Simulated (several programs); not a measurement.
## What each method gives for PSb (buckled honeycomb monolayer)

PSb (buckled honeycomb monolayer), relaxed with r2SCAN in the unnamed code, was computed with several methods. In-plane lattice: a = 3.715 Å, b = 3.715 Å, γ = 120.0°; thickness between the outer nuclei 1.41 Å. P has 3 Sb at 2.57 Å; Sb has 3 P at 2.57 Å. (Calculated; spin-unpolarised; the phase may be known or hypothetical.)

```
CELL_PARAMETERS angstrom
3.71462 0.00000 0.00000
-1.85731 3.21695 0.00000
0.00000 0.00000 26.48972
ATOMIC_POSITIONS crystal
P 0.33333 0.66667 0.31956
Sb 0.66667 0.33333 0.37297
```
Periodic in the plane only; c spans the vacuum.

Gaps and times are for a single point on this cell. Times are rough, from shared hosts (Arm Neoverse V1), and each method has its own mesh and cell size. PM6 (MOPAC), PM7 (MOPAC), GFN1-xTB (tblite), GFN2-xTB (tblite) treat a cluster of cells at its zone centre, which samples few k points: where these miss a band edge, the gap comes out too large for that reason alone. Gaps from k meshes are read at a limited set of points (mesh, symmetry points, PBE's band edges), so each method's own least gap may be somewhat smaller. xTB and the PM methods were fitted mostly to molecules, and can miss a solid's gap by electronvolts. Minimal bases can be far off for gaps. Times of the plane-wave ladder aren't listed, since it ran on unlike processors and cards. GLLB-SC's gap includes the derivative discontinuity. d marks a direct gap, i an indirect one (no mark: not told apart).

```csv
method,kind,gap (eV),atoms computed,processor time
PM7 (MOPAC),semi-empirical,4.71,cluster,–
PM6 (MOPAC),semi-empirical,7.14,cluster,–
GFN1-xTB (tblite),tight binding,1.44,cluster,–
GFN2-xTB (tblite),tight binding,1.05,cluster,–
light PBE (260 eV and a coarse mesh),light plane-wave,1.78 i,2,3.6 s
PBE/single zeta (GPAW),small basis,1.82 i,2,–
PBE,semilocal,1.79 i,2,–
LDA,semilocal,1.69 i,2,–
PBE+SOC,semilocal,1.64 i,2,–
r2SCAN,semilocal,2.07 i,2,–
HSE06,hybrid,2.40 i,2,–
PBE0,hybrid,3.06 i,2,–
GLLB-SC (GPAW),model potential,2.85,2,–
```

Against HSE06 (2.40 eV) and with closed or daggered gaps left aside, the nearest gap at the points sampled is that of r2SCAN (-0.33 eV) and the farthest that of PM6 (MOPAC) (+4.74 eV). HSE06 is only a yardstick of convenience, and nearness to it can be luck.

Only the rows marked +SOC include spin-orbit coupling.
